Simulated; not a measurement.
Theory: DFT PBE, scalar-relativistic, plane waves, PAW. Several structures of As4Se from a search were relaxed, and the powder pattern of one of them was computed from 10° to 70° in 2θ (λ = 1.5406 Å).

Cu Kα1 powder pattern (kinematic, no thermal factors).
2θ (°) (relative intensity): 20.93 (3), 25.93 (3), 27.78 (6), 31.08 (100), 31.62 (3), 33.97 (43), 40.83 (17), 46.10 (4), 46.65 (33), 46.76 (30), 48.01 (16), 48.85 (4), 53.49 (5), 54.02 (8), 54.22 (7), 54.77 (1), 55.78 (4), 56.37 (2), 60.10 (16), 60.22 (2), 62.58 (2), 64.80 (9), 68.29 (4), 69.58 (2)

Task: Which structure gives it?
A.

Space group P-3m1 (No. 164). a = 3.754 Å, b = 3.754 Å, c = 8.923 Å, α = 90.00°, β = 90.00°, γ = 120.00°
| atom | site | symmetry | x | y | z |
| --- | --- | --- | --- | --- | --- |
| As | 2d | 3m. | 0.3333 | 0.6667 | 0.7915 |
| As | 2d | 3m. | 0.3333 | 0.6667 | 0.3673 |
| Se | 1a | -3m. | 0.0000 | 0.0000 | 0.0000 |

B.

Space group R-3m:H (No. 166). a = 3.830 Å, b = 3.830 Å, c = 51.497 Å, α = 90.00°, β = 90.00°, γ = 120.00°
| atom | site | symmetry | x | y | z |
| --- | --- | --- | --- | --- | --- |
| As | 6c | 3m | 0.0000 | 0.0000 | 0.7519 |
| As | 6c | 3m | 0.6667 | 0.3333 | 0.7777 |
| As | 6c | 3m | 0.3333 | 0.6667 | 0.8206 |
| As | 6c | 3m | 0.6667 | 0.3333 | 0.6808 |
| Se | 6c | 3m | 0.3333 | 0.6667 | 0.7125 |

C.

Space group C2/m (No. 12). a = 6.868 Å, b = 3.787 Å, c = 9.075 Å, α = 90.00°, β = 110.85°, γ = 90.00°
```json
{"atom": "As", "site": "4i", "symmetry": "m", "x": "0.1703", "y": "0.0000", "z": "0.7825"}
{"atom": "As", "site": "4i", "symmetry": "m", "x": "0.9401", "y": "0.5000", "z": "0.6208"}
{"atom": "Se", "site": "2a", "symmetry": "2/m", "x": "0.0000", "y": "0.0000", "z": "0.0000"}
```

Result: C. Its strongest line, at 2θ = 31.08°, has d = λ/(2 sin θ) = 2.875 Å and is the (1 1 1) reflection of the conventional C2/m cell with a = 6.868 Å, b = 3.787 Å, c = 9.075 Å, β = 110.8°. The others have their strongest lines at 32.1° (R-3m); 34.1° (P-3m1). In energy it is the lowest of those shown.

These are computed cells and needn't be stable.

Time and hardware: 3 of the runs behind this (PBE cell relaxation; inputs of 5 to 10 atoms) took 74 s to 7 min of wall time each, on 1 to 4 threads of Intel Xeon 6975P-C (Granite Rapids). Launch command of the longest: `dft run input.yaml --threads 4 --pin off --max-ram 10240MiB --backend cpu --events-out ev --progress --plain --runs-dir out`. The hosts were shared, and the program was a development build.
